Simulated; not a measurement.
Input

```yaml
crystal:
  lattice:
    - [2.4327809719, 0.0, 0.0]
    - [-1.2163904859, 2.1068501235, 0.0]
    - [0.0, 0.0, 7.8384805599]
  atoms:
    - { symbol: Mn, position: [1.0, 0.0, 0.0], spin: 3.0 }
    - { symbol: Mn, position: [1.0, 0.0, 0.5], spin: 3.0 }
    - { symbol: Mn, position: [0.3333333333, 0.6666666667, 0.25], spin: -3.0 }
    - { symbol: Mn, position: [0.6666666667, 0.3333333333, 0.75], spin: -3.0 }
hamiltonian:
  xc: lda
  pseudopotentials:
    kind: paw
    paw:
      Mn: "pseudopotentials/Mn.paw"
basis:
  ecutwfc: 420
  fft_grid_basis: typed
kpoints:
  mp_grid: { grid: [19, 19, 6], shift: [0, 0, 0] }
magnetization:
  spin_polarized: true
scf:
  occupations: { method: fermi_dirac, width: 0.05 }
```

and its output:

```
Warning: the record states the generating functional pbe (its physics header spells it `PBE`), which answers neither for hamiltonian.xc's functional nor for the lda family's — results may be inconsistent (PPs are generated against a specific XC)
Engine: dft, aarch64-unknown-linux-gnu
Pseudopotentials: kind: paw
Pseudopotential: Mn, paw, valence charge 15, recommended cutoff 420 eV (normal) 
Functional definition: SPW92
  exchange = slater_x
  correlation = pw_c
Crystal: 4 atoms, lattice volume = 40.176 Å³
Basis set: ecut = 420 eV, 753 PW (Γ)
Bands: 44, of which v1, the nominal top of the filled ones, is band 30 counted from 1 (29 counted from 0)
Symmetry: 24 space group operations
Space group: P63/mmc (ITA 194), of the structure as read, at distance tolerance 3.4e-5 Å
Magnetic group: BNS 194.263 (UNI 1493), of the structure as read, at distance tolerance 3.4e-5 Å
k-points: 160 of 2166
Non-local potential: Mn, projectors of the file, l = 0: 3, l = 1: 2, l = 2: 3, l = 3: 1
PAW form: soft (Blöchl's): semilocal exchange-correlation on the pseudo side does not see the compensation charge
PAW frozen core: Mn, regenerated for the run's functional, and the local potential with it (the file was generated under x = pbe(κ = 0.804, μ = 0.2195149727645171), c = pbe(β = 0.06672455060314922))
PAW one-centre angular grid: Mn, 590 points (default); XC on 64 Gauss nodes
Initial density: superposition of atomic densities (chi_scale 0.1, normalization cell)
Starting moments: Σ|m| = 12 μB on 4 of 4 sites
Starting magnetic order: compensated ferrimagnet; no operation exchanges its spin sublattices
Initial wavefunctions: pseudopotential atomic-orbital guess
Functional: x = slater, c = lda
SCF iter   1: F=—  HF=-15373.727084 eV  |F-HF|=—  |Δ(HF+E_count)|=         —  Δρ=3.22e-1 (↑3.21e-1 ↓3.22e-1)  dr2=1.45e1  dr2_m=3.32e1  M=0.031 μB ∫|m|=1.069 μB  β_m=0.30  ethr=3.10e-3  ⟨swp⟩=4.3  Hψ=45008  notcnv=0  defer=257
Mixer restart at iter 1: flushing history
SCF iter   2: F=—  HF=-15363.963956 eV  |F-HF|=—  |Δ(HF+E_count)|=    9.76e0  Δρ=1.95e-1 (↑1.94e-1 ↓1.95e-1)  dr2=2.07e0  dr2_m=1.33e1  M=0.106 μB ∫|m|=1.735 μB  β_m=0.51  ethr=3.10e-3  ⟨swp⟩=3.0  Hψ=28302  notcnv=0  defer=1497
SCF iter   3: F=—  HF=-15364.993932 eV  |F-HF|=—  |Δ(HF+E_count)|=    1.03e0  Δρ=7.98e-2 (↑7.38e-2 ↓7.98e-2)  dr2=8.87e-1  dr2_m=1.89e0  M=0.044 μB ∫|m|=1.061 μB  β_m=0.53  ethr=3.10e-3  ⟨swp⟩=3.4  Hψ=21179  notcnv=0  defer=1489
SCF iter   4: F=—  HF=-15365.297747 eV  |F-HF|=—  |Δ(HF+E_count)|=   3.04e-1  Δρ=2.55e-2 (↑2.55e-2 ↓1.17e-2)  dr2=3.10e-1  dr2_m=7.10e-2  M=0.011 μB ∫|m|=0.658 μB  β_m=0.51  ethr=1.48e-3  ⟨swp⟩=2.5  Hψ=24392  notcnv=0  defer=1448
SCF iter   5: F=—  HF=-15365.337376 eV  |F-HF|=—  |Δ(HF+E_count)|=   3.96e-2  Δρ=1.67e-2 (↑6.56e-3 ↓1.67e-2)  dr2=1.07e-1  dr2_m=3.30e-2  M=0.033 μB ∫|m|=0.465 μB  β_m=0.65  ethr=5.17e-4  ⟨swp⟩=3.1  Hψ=21356  notcnv=0  defer=1433
...
SCF converged after 14 iterations
Magnetization: -0.0000 μB (30.0000 up, 30.0000 down)
Absolute magnetization: 0.0000 μB (∫|ρ↑−ρ↓|, with the PAW one-centre terms)
Spin contamination: 0.0000 ħ² per cell (⟨S²⟩ above its minimum at these occupations)
Per-site moments (μB) at R_I (Å): [(-2.483256058701135e-6, 0.9945373156838538), (-2.4832560587716225e-6, 0.9945373156838538), (9.82925648761806e-7, 0.9945373156838538), (9.829256488123326e-7, 0.9945373156838538)]
Free energy (F): -15365.348388 eV
Harris-Foulkes:  -15365.348388 eV  (|F-HF|=2.46e-8)
Internal energy: -15365.309721 eV  (E = F + TS)
E sigma→0 (E₀):  -15365.329055 eV
Entropy (-TS):   -0.038667 eV (-9.667 meV/atom)
Fermi energy:    21.533045 eV
--- Per-component energies (eV) ---
  E_band       = -544.003529
  E_kinetic    = 1245.116137
  E_local      = -5980.126905  (includes V_loc(G=0)·N_el)
  E_nonlocal   = 962.594988
  E_hartree    = 2499.066611
  E_xc         = -464.986864
  E_vxc        = -598.662304  (∫ρ·V_xc dr)
  E_paw        = -4954.625951  (= ΣΔE_a)
  E_vpaw       = -1171.060442  (= ΣTr[D̂ρ^β])
  E_aug_tail   = -0.000040  (compensation charges beyond the density's cutoff)
  E_ewald      = -8673.883510
  E_core_change = 1.535812  (= ΣΔE_core)
  E_smearing   = -0.038667  (= −TS)
  E_closure    = 0.000000  (closes the sum)
  Σ components = -15365.348388   (vs F -15365.348388, Δ=0.00e0)
--- Band table (eV; the first three rows and the last of 320) ---
  k-point 0 ↑: bands = ["-57.0404", "-56.9401", "-56.9168", "-56.8150", "-26.5758", "-26.1197", "-26.0416", "-25.7105", "-25.7105", "-25.6468", "-25.6468", "-25.6395", "-25.6395", "-25.5752", "-25.5752", "-25.5678", "13.0178", "15.4092", "15.4428", "16.6856", "19.7655", "19.8278", "20.1959", "20.1959", "20.2236", "20.2236", "20.4271", "20.6747", "20.6747", "20.7573", "20.7573", "21.7827", "21.7827", "22.2905", "22.2905", "22.4218", "22.8037", "22.8037", "23.4383", "23.4383", "31.5993", "38.9698", "39.1615", "42.6261"]
  k-point 1 ↑: bands = ["-57.0366", "-56.9596", "-56.8971", "-56.8189", "-26.5593", "-26.2158", "-25.9444", "-25.7082", "-25.7082", "-25.6610", "-25.6610", "-25.6252", "-25.6252", "-25.5855", "-25.5775", "-25.5775", "13.0978", "14.8098", "15.9775", "16.6830", "19.8353", "19.9327", "20.2164", "20.2164", "20.2471", "20.2471", "20.3919", "20.6364", "20.6364", "20.7166", "20.7166", "21.8301", "21.8301", "22.1900", "22.2676", "22.2676", "22.8514", "22.8514", "23.4006", "23.4006", "31.9436", "37.3878", "40.6465", "42.7058"]
  k-point 2 ↑: bands = ["-57.0256", "-56.9855", "-56.8710", "-56.8301", "-26.5108", "-26.3326", "-25.8243", "-25.7015", "-25.7015", "-25.6770", "-25.6770", "-25.6372", "-25.6091", "-25.6091", "-25.5843", "-25.5843", "13.3341", "14.2195", "16.3708", "16.6619", "19.9804", "20.2724", "20.2724", "20.2922", "20.3006", "20.3062", "20.3062", "20.5543", "20.5543", "20.6184", "20.6184", "21.6081", "21.9455", "21.9455", "22.1953", "22.1953", "22.9785", "22.9785", "23.2946", "23.2946", "32.8734", "35.7332", "41.9382", "42.9231"]
  k-point 159 ↓: bands = ["-56.7909", "-56.7909", "-56.7648", "-56.7648", "-26.3351", "-26.3351", "-26.2674", "-26.2674", "-26.1400", "-26.1400", "-26.0894", "-26.0894", "-25.8392", "-25.8392", "-25.7842", "-25.7842", "17.8398", "17.8398", "18.3382", "18.3382", "18.5261", "18.5261", "18.5689", "18.5689", "19.8494", "19.8494", "19.8725", "19.8725", "21.4413", "21.4413", "22.1645", "22.1645", "23.1979", "23.1979", "23.4552", "23.4552", "28.4478", "28.4478", "29.9189", "29.9189", "30.6583", "30.6583", "33.2500", "33.2500"]
```

The run behind this (4 atoms in its input) took 82 s (wall time) on 2 threads (processor not recorded). The program was a development build.
